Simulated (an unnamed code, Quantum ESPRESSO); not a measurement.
# Nb: work function by face, part 4 of 7

Aim: the work function of the low-index faces of Nb, their order, and how far the functional matters.

Quantum ESPRESSO 7.5; plane-wave DFT, PBE, GBRV ultrasoft pseudopotentials; geometry and cross-check by the unnamed code with PAW datasets.

So far. Step 6 (Electrostatic potential of (110)): On (110) the work function under PBEsol lies +0.09 eV from PBE's. Step 7 (Relaxation with the unnamed code of (100)): The relaxation lowers the energy by 56 meV an atom. Held were the atoms numbered 3; the forces quoted are those on the free ones.

## (8) Self-consistent run of (100), PBE

Level of this step: plane-wave DFT, PBE, GBRV ultrasoft pseudopotentials (Quantum ESPRESSO 7.5).

The input, 100.pbe.in:

```
&control
  prefix = '100.pbe'
  outdir = './out'
  pseudo_dir = './pseudo'
  calculation = 'scf'
  tprnfor = .true.
/
&system
  ibrav = 0
  nat = 5
  ntyp = 1
  ecutwfc = 40
  ecutrho = 200
  occupations = 'smearing'
  smearing = 'mv'
  degauss = 0.02
/
&electrons
  conv_thr = 1e-07
  mixing_beta = 0.4
  electron_maxstep = 120
  mixing_mode = 'local-TF'
/
ATOMIC_SPECIES
  Nb  92.9064  nb_pbe_v1.uspp.F.UPF
CELL_PARAMETERS angstrom
  3.30000000000000 0.00000000000000 0.00000000000000
  0.00000000000000 3.30000000000000 0.00000000000000
  0.00000000000000 0.00000000000000 22.60000000000000
ATOMIC_POSITIONS crystal
  Nb  0.000000000000 0.000000000000 0.361577336877
  Nb  0.500000000000 0.500000000000 0.425218840148
  Nb  0.000000000000 0.000000000000 0.500000000000
  Nb  0.500000000000 0.500000000000 0.574781148285
  Nb  -0.000000000000 0.000000000000 0.638422648424
K_POINTS automatic
  8 8 1 0 0 0
```

Launch:

```console
> OMP_NUM_THREADS=1 mpirun -n 4 pw.x -nk 4 -in 100.pbe.in > 100.pbe.out
```

What it wrote:

```text
[banner, memory and clock lines left out]
Program PWSCF v.7.5 starts

          URL

     Message from routine setup:
     using ibrav=0 with symmetry is DISCOURAGED, use correct ibrav instead

     G-vector sticks info

     bravais-lattice index     =            0
     lattice parameter (alat)  =       6.2361  a.u.
     unit-cell volume          =    1660.8596 (a.u.)^3
     number of atoms/cell      =            5
     number of atomic types    =            1
     number of electrons       =        65.00
     number of Kohn-Sham states=           40
     kinetic-energy cutoff     =      40.0000  Ry
     charge density cutoff     =     200.0000  Ry
     scf convergence threshold =      1.0E-07
     mixing beta               =       0.4000
     number of iterations used =            8  local-TF  mixing
     Exchange-correlation= SLA  PW   PBE  PBE
                           (   1   4   3   4   0   0   0)

     celldm(1)=   6.236096  celldm(2)=   0.000000  celldm(3)=   0.000000
     celldm(4)=   0.000000  celldm(5)=   0.000000  celldm(6)=   0.000000

     crystal axes: (cart. coord. in units of alat)
               a(1) = (   1.000000   0.000000   0.000000 )
               a(2) = (   0.000000   1.000000   0.000000 )
               a(3) = (   0.000000   0.000000   6.848485 )

     reciprocal axes: (cart. coord. in units 2 pi/alat)
               b(1) = (  1.000000  0.000000  0.000000 )
               b(2) = (  0.000000  1.000000  0.000000 )
               b(3) = (  0.000000  0.000000  0.146018 )

     PseudoPot. # 1 for Nb read from file:
     ./pseudo/nb_pbe_v1.uspp.F.UPF
     Pseudo is Ultrasoft + core correction, Zval = 13.0
     Generated by new atomic code, or converted to UPF format
     Using radial grid of  887 points,  6 beta functions with:
                l(1) =   0
                l(2) =   0
                l(3) =   1
                l(4) =   1
                l(5) =   2
                l(6) =   2
     Q(r) pseudized with  6 coefficients,  rinner =    1.000   1.000   1.000
                                                       1.000   1.000

     atomic species   valence    mass     pseudopotential
     Nb               13.00    92.90640     Nb( 1.00)

     16 Sym. Ops., with inversion, found

   Cartesian axes

     site n.     atom                  positions (alat units)
         1        Nb     tau(   1) = (   0.0000000   0.0000000   2.4762569  )
         2        Nb     tau(   2) = (   0.5000000   0.5000000   2.9121048  )
         3        Nb     tau(   3) = (   0.0000000   0.0000000   3.4242424  )
         4        Nb     tau(   4) = (   0.5000000   0.5000000   3.9363800  )
         5        Nb     tau(   5) = (   0.0000000   0.0000000   4.3722278  )

     number of k points=    15  Marzari-Vanderbilt smearing, width (Ry)=  0.0200
                       cart. coord. in units 2pi/alat
        k(    1) = (   0.0000000   0.0000000   0.0000000), wk =   0.0312500
        k(    2) = (   0.0000000   0.1250000   0.0000000), wk =   0.1250000
        k(    3) = (   0.0000000   0.2500000   0.0000000), wk =   0.1250000
        k(    4) = (   0.0000000   0.3750000   0.0000000), wk =   0.1250000
        k(    5) = (   0.0000000  -0.5000000   0.0000000), wk =   0.0625000
        k(    6) = (   0.1250000   0.1250000   0.0000000), wk =   0.1250000
        k(    7) = (   0.1250000   0.2500000   0.0000000), wk =   0.2500000
        k(    8) = (   0.1250000   0.3750000   0.0000000), wk =   0.2500000
        k(    9) = (   0.1250000  -0.5000000   0.0000000), wk =   0.1250000
        k(   10) = (   0.2500000   0.2500000   0.0000000), wk =   0.1250000
        k(   11) = (   0.2500000   0.3750000   0.0000000), wk =   0.2500000
        k(   12) = (   0.2500000  -0.5000000   0.0000000), wk =   0.1250000
        k(   13) = (   0.3750000   0.3750000   0.0000000), wk =   0.1250000
        k(   14) = (   0.3750000  -0.5000000   0.0000000), wk =   0.1250000
        k(   15) = (  -0.5000000  -0.5000000   0.0000000), wk =   0.0312500

     Dense  grid:    79157 G-vectors     FFT dimensions: (  30,  30, 200)

     Smooth grid:    56843 G-vectors     FFT dimensions: (  25,  25, 180)

     Initial potential from superposition of free atoms

     starting charge      64.9863, renormalised to      65.0000

     negative rho (up, down):  4.368E-03 0.000E+00
     Starting wfcs are   65 randomized atomic wfcs

     Self-consistent Calculation

     iteration #  1     ecut=    40.00 Ry     beta= 0.40
     Davidson diagonalization with overlap
     ethr =  1.00E-02,  avg # of iterations =  2.0

     negative rho (up, down):  1.731E-03 0.000E+00

     total energy              =    -589.54983465 Ry
     estimated scf accuracy    <       3.76148723 Ry

     iteration #  2     ecut=    40.00 Ry     beta= 0.40
     Davidson diagonalization with overlap
     ethr =  5.79E-03,  avg # of iterations =  1.0

     negative rho (up, down):  2.801E-04 0.000E+00

     total energy              =    -589.27218805 Ry
     estimated scf accuracy    <       1.65968874 Ry

     iteration #  3     ecut=    40.00 Ry     beta= 0.40
     Davidson diagonalization with overlap
     ethr =  2.55E-03,  avg # of iterations =  3.3

     negative rho (up, down):  8.098E-04 0.000E+00

     total energy              =    -589.23610865 Ry
     estimated scf accuracy    <       0.84318916 Ry

     iteration #  4     ecut=    40.00 Ry     beta= 0.40
     Davidson diagonalization with overlap
     ethr =  1.30E-03,  avg # of iterations =  4.7

     negative rho (up, down):  1.587E-04 0.000E+00

     total energy              =    -589.54021752 Ry
     estimated scf accuracy    <       5.78969581 Ry

     iteration #  5     ecut=    40.00 Ry     beta= 0.40
     Davidson diagonalization with overlap
     ethr =  1.30E-03,  avg # of iterations =  1.9

     negative rho (up, down):  1.598E-04 0.000E+00

     total energy              =    -589.57961388 Ry
     estimated scf accuracy    <       3.23858641 Ry

     iteration #  6     ecut=    40.00 Ry     beta= 0.40
     Davidson diagonalization with overlap
     ethr =  1.30E-03,  avg # of iterations =  1.0

     negative rho (up, down):  1.671E-04 0.000E+00

     total energy              =    -589.58963618 Ry
     estimated scf accuracy    <       3.10016547 Ry

     iteration #  7     ecut=    40.00 Ry     beta= 0.40
     Davidson diagonalization with overlap
     ethr =  1.30E-03,  avg # of iterations =  1.0

     negative rho (up, down):  1.242E-04 0.000E+00

     total energy              =    -589.54859923 Ry
     estimated scf accuracy    <       3.05801610 Ry

[...]
negative rho (up, down):  4.473E-03 0.000E+00

     End of self-consistent calculation

          k = 0.0000 0.0000 0.0000 (  7077 PWs)   bands (ev):

   -50.3720 -50.3675 -49.9597 -49.6327 -49.5862 -26.5772 -26.5719 -26.4737
   -26.4737 -26.4376 -26.4376 -26.2437 -25.9919 -25.9919 -25.8197 -25.4929
   -25.4929 -25.4843 -25.3547 -25.3547  -1.0349   0.2591   0.6868   1.0568
     1.3208   1.6396   1.9873   3.1981   4.6004   4.6320   4.6719   4.7301
     4.7301   4.9272   4.9272   5.0680   5.3325   5.3325   5.6512   6.6584

          k = 0.0000 0.1250 0.0000 (  7079 PWs)   bands (ev):

   -50.3632 -50.3595 -49.9519 -49.6354 -49.5949 -26.6172 -26.6134 -26.5096
   -26.4998 -26.4450 -26.4142 -26.1654 -26.1084 -25.9835 -25.6988 -25.5985
   -25.5114 -25.4002 -25.3983 -25.3854  -0.7342   0.4805   0.9069   1.2550
     1.4456   1.6629   2.1336   3.2383   4.0640   4.1582   4.2856   4.5487
     4.6688   4.7489   4.9854   5.2567   5.4887   5.9039   6.1032   6.3431

          k = 0.0000 0.2500 0.0000 (  7105 PWs)   bands (ev):

   -50.3418 -50.3397 -49.9309 -49.6422 -49.6184 -26.7417 -26.6753 -26.6136
   -26.5808 -26.3705 -26.3532 -26.2089 -26.0966 -25.9573 -25.6440 -25.6041
   -25.5607 -25.4709 -25.4586 -25.3720   0.0513   0.9016   1.3281   1.4599
     1.5050   1.9002   2.8892   3.3634   3.7082   3.7210   3.8271   4.0495
     4.3515   4.5887   4.9846   5.8639   5.9308   6.1369   6.2954   6.5074

          k = 0.0000 0.3750 0.0000 (  7128 PWs)   bands (ev):

   -50.3201 -50.3193 -49.9053 -49.6496 -49.6467 -26.8335 -26.7472 -26.7133
   -26.6690 -26.2871 -26.2827 -26.2738 -26.0758 -25.9097 -25.6448 -25.6195
   -25.6010 -25.5866 -25.4192 -25.3976   0.7957   0.8792   1.3908   1.6672
     1.8424   2.6344   2.9469   3.1568   3.6698   3.7685   3.8103   4.0033
     4.0583   5.0894   5.4751   5.5069   6.1814   6.3534   6.5933   6.6849

          k = 0.0000-0.5000 0.0000 (  7120 PWs)   bands (ev):

   -50.3110 -50.3106 -49.8925 -49.6607 -49.6529 -26.8600 -26.8006 -26.7240
   -26.7181 -26.3063 -26.2500 -26.2493 -26.0695 -25.8679 -25.6694 -25.6591
   -25.6481 -25.5580 -25.4294 -25.3955   0.7815   0.8929   1.4896   1.7946
     2.2686   2.8190   2.9501   3.1097   3.3489   3.7030   3.8256   3.9677
     4.3109   5.2596   5.2746   5.9058   6.5183   6.7251   6.7560   6.9497

          k = 0.1250 0.1250 0.0000 (  7117 PWs)   bands (ev):

   -50.3552 -50.3521 -49.9445 -49.6373 -49.6023 -26.6340 -26.6192 -26.5309
   -26.4900 -26.4890 -26.4614 -26.1270 -26.1002 -26.0304 -25.6505 -25.6197
   -25.5093 -25.4749 -25.4041 -25.3602  -0.4476   0.7270   1.1720   1.4050
     1.6933   1.8079   2.1478   3.1168   3.5992   3.9338   4.0637   4.4410
     4.6686   4.9115   4.9258   5.0198   5.3659   6.1166   6.1281   6.6717

          k = 0.1250 0.2500 0.0000 (  7102 PWs)   bands (ev):

   -50.3359 -50.3341 -49.9247 -49.6422 -49.6222 -26.7188 -26.6652 -26.6169
   -26.5870 -26.4521 -26.4241 -26.1689 -26.1008 -26.0099 -25.6478 -25.6148
   -25.5531 -25.4965 -25.4095 -25.3966   0.2933   1.2068   1.6263   1.7823
     1.7967   1.9935   2.7343   3.2421   3.3138   3.4038   3.7637   4.0684
     4.2829   4.7075   4.7715   5.2914   5.7233   6.0091   6.3552   6.8837

          k = 0.1250 0.3750 0.0000 (  7103 PWs)   bands (ev):

   -50.3163 -50.3155 -49.9011 -49.6475 -49.6460 -26.8077 -26.7258 -26.7102
   -26.6758 -26.4024 -26.3457 -26.2637 -26.0749 -25.9729 -25.6599 -25.6549
   -25.5510 -25.5027 -25.4437 -25.4259   1.0349   1.1879   1.6566   1.9791
     2.0853   2.4955   2.7848   3.0448   3.2618   3.5000   3.8894   4.2124
     4.3656   4.8674   4.9880   5.3646   5.8878   6.3664   6.7182   6.7465

          k = 0.1250-0.5000 0.0000 (  7100 PWs)   bands (ev):

   -50.3082 -50.3077 -49.8896 -49.6576 -49.6499 -26.8376 -26.7721 -26.7234
   -26.7209 -26.3755 -26.3152 -26.3118 -26.0477 -25.9575 -25.7118 -25.6043
   -25.5803 -25.5242 -25.4411 -25.4390   1.0873   1.1789   1.7629   2.0911
     2.2898   2.7164   2.7209   2.8999   3.1654   3.1877   4.1607   4.2432
     4.6929   5.2874   5.2905   5.6273   5.7115   6.6160   6.7999   7.1374

          k = 0.2500 0.2500 0.0000 (  7081 PWs)   bands (ev):

   -50.3216 -50.3204 -49.9086 -49.6422 -49.6324 -26.7039 -26.6688 -26.6603
   -26.6127 -26.5167 -26.5131 -26.1838 -26.1205 -26.1043 -25.6461 -25.5690
   -25.5469 -25.5146 -25.4955 -25.3723   0.8490   1.8915   2.0458   2.3531
     2.4031   2.4962   2.6094   2.9351   3.0976   3.1798   3.3519   3.6753
     3.9002   4.8564   4.8662   5.0498   5.3234   5.8913   6.4507   7.4432

          k = 0.2500 0.3750 0.0000 (  7078 PWs)   bands (ev):

   -50.3072 -50.3066 -49.8907 -49.6444 -49.6423 -26.7589 -26.7386 -26.7033
   -26.6987 -26.4885 -26.4637 -26.3300 -26.1106 -26.0631 -25.6807 -25.5805
   -25.5448 -25.5295 -25.4932 -25.4057   1.3246   1.9459   1.9876   2.3660
     2.4178   2.6259   2.9021   3.0018   3.1031   3.4883   3.5334   3.8868
     4.3331   4.8012   5.1053   5.2680   5.3670   6.2653   6.5704   7.2182

          k = 0.2500-0.5000 0.0000 (  7068 PWs)   bands (ev):

   -50.3012 -50.3008 -49.8826 -49.6500 -49.6425 -26.7910 -26.7486 -26.7479
   -26.7375 -26.4450 -26.4274 -26.4231 -26.0894 -26.0066 -25.7780 -25.5831
   -25.5193 -25.4850 -25.4849 -25.4710   1.5468   1.8167   1.8546   2.3084
     2.4174   2.5304   2.6838   2.8660   3.0773   3.9199   3.9852   4.1917
     4.5678   4.9561   5.1715   5.5154   5.8452   6.5118   6.7847   7.1302

          k = 0.3750 0.3750 0.0000 (  7085 PWs)   bands (ev):

   -50.2980 -50.2976 -49.8801 -49.6429 -49.6372 -26.8061 -26.7635 -26.7610
   -26.7356 -26.5043 -26.4753 -26.3346 -26.2074 -26.0141 -25.7144 -25.6791
   -25.5824 -25.5183 -25.4776 -25.3835   1.2677   1.5849   2.3046   2.4119
     2.6288   2.8637   3.0934   3.2320   3.3756   3.5111   3.6508   3.8440
     4.0626   5.4846   5.5667   5.5733   5.8776   6.5790   6.6542   7.5234

          k = 0.3750-0.5000 0.0000 (  7070 PWs)   bands (ev):

   -50.2942 -50.2938 -49.8756 -49.6424 -49.6351 -26.8220 -26.8195 -26.7755
   -26.7689 -26.4911 -26.4579 -26.3441 -26.1984 -25.9588 -25.7816 -25.7516
   -25.5609 -25.5552 -25.4150 -25.4074   1.2948   1.3274   2.2846   2.4001
     2.7332   2.8722   2.8926   2.9444   3.4036   3.6541   3.7204   4.2885
     4.2937   5.7248   5.8818   6.2737   6.6978   6.7046   6.7719   7.6222

          k =-0.5000-0.5000 0.0000 (  7088 PWs)   bands (ev):

   -50.2913 -50.2910 -49.8727 -49.6393 -49.6320 -26.8626 -26.8626 -26.7861
   -26.7861 -26.4960 -26.4555 -26.2426 -26.2426 -25.9310 -25.8654 -25.7601
   -25.5967 -25.5967 -25.3880 -25.3880   1.1381   1.1732   2.3754   2.4698
     2.7187   2.7187   3.0946   3.0946   3.1732   3.5163   3.5163   4.5628
     4.5628   6.6805   6.6805   6.6996   6.7681   7.4722   7.4723   7.7925

     the Fermi energy is     4.4451 ev

!    total energy              =    -589.43037971 Ry
     estimated scf accuracy    <       0.00000008 Ry
     smearing contrib. (-TS)   =       0.00282462 Ry
     internal energy E=F+TS    =    -589.43320433 Ry

     The total energy is F=E-TS. E is the sum of the following terms:
     one-electron contribution =   -4185.56655939 Ry
     hartree contribution      =    2094.84608113 Ry
     xc contribution           =     -91.99164111 Ry
     ewald contribution        =    1593.27891503 Ry

     convergence has been achieved in  32 iterations

     negative rho (up, down):  4.473E-03 0.000E+00

     Forces acting on atoms (cartesian axes, Ry/au):

     atom    1 type  1   force =     0.00000000    0.00000000    0.00166740
     atom    2 type  1   force =     0.00000000    0.00000000   -0.00167832
     atom    3 type  1   force =     0.00000000    0.00000000    0.00000000
     atom    4 type  1   force =     0.00000000    0.00000000    0.00167832
     atom    5 type  1   force =     0.00000000    0.00000000   -0.00166740

     Total force =     0.003346     Total SCF correction =     0.001008
     SCF correction compared to forces is large: reduce conv_thr to get better values

     XML data file, charge density, pseudopotentials, collected wavefunctions

```

Read from the output:

| Item | Value |
| --- | --- |
| free energy | -8019.6089 eV |
| Fermi energy | 4.445 eV |

## (9) Electrostatic potential of (100)

The input, 100.pbe.pot.in:

```
&inputpp
  prefix = '100.pbe'
  outdir = './out'
  filplot = '100.pbe.pot.dat'
  plot_num = 11
/
```

Launch:

```console
> OMP_NUM_THREADS=1 mpirun -n 4 pp.x -in 100.pbe.pot.in > 100.pbe.pot.out
```

What it wrote:

```text
[banner, memory and clock lines left out]
Program POST-PROC v.7.5 starts

          URL

     ./out/100.pbe.save/

     IMPORTANT: XC functional enforced from input :
     Exchange-correlation= PBE
                           (   1   4   3   4   0   0   0)
     Any further DFT definition will be discarded
     Please, verify this is what you really want

     negative rho (up, down):  4.473E-03 0.000E+00

     Calling punch_plot, plot_num =  11
     Writing data to file  100.pbe.pot.dat
     Message from routine chdens:
     namelist plot not found or invalid, exiting
```

Numbers from this step:

```
work function of the upper face                                       : 3.637 eV
slope of the potential above                                          : 0.001252 eV/Å
upper vacuum line continued to the top atoms, over the Fermi level    : 3.630 eV
work function of the lower face                                       : 3.637 eV
slope of the potential below                                          : -9.67e-4 eV/Å
lower vacuum line continued to the bottom atoms, over the Fermi level : 3.631 eV
```

The potential energy, planar mean oscillates, so the rows of the table below give means over windows of 1.47 Å about each position, cut where the curve ends. Its maxima inside the range that stand out by 2 % of the span (Å: eV): 8.9: -10.5, 10.4: -6.13, 12.2: -6.13, 13.7: -10.5. Its minima: 8.1: -21.7, 9.6: -21.4, 11.3: -21.5, 13.0: -21.4, 14.5: -21.7.

Electrostatic potential energy of an electron; zero at the Fermi level. The potential energy, planar mean by z; means over each step:

z (Å), potential energy, planar mean (eV) and a bar from the least value:
```
     0.73        3.6 ##############################
     2.21        3.6 ##############################
     3.68        3.6 ##############################
     5.15        3.5 ##############################
     6.62        1.8 ###########################
     8.09      -14.7 ##
     9.55      -15.3 #
    11.03      -14.2 ###
    12.50      -13.3 #####
    13.97      -16.2 
    15.44       -2.9 ####################
    16.91        3.4 ##############################
    18.38        3.6 ##############################
    19.85        3.6 ##############################
    21.32        3.6 ##############################
```

[end of part 4 of 7]

[Logs are printed without paths, hosts, clocks, repeated set-up lines and the standing remarks that a program may print on its own settings, such as how far it seeks lower states.]

[Hosts, paths, dates, database ids (printed as entryN), source tags and the programs' standing remarks are cut or masked in the printed files.]

[Maps of the electrostatic potential energy from the unnamed code leave out the sawtooth potential of an applied field or a dipole correction, so their vacuum need not be flat; planar profiles and work functions include it.]
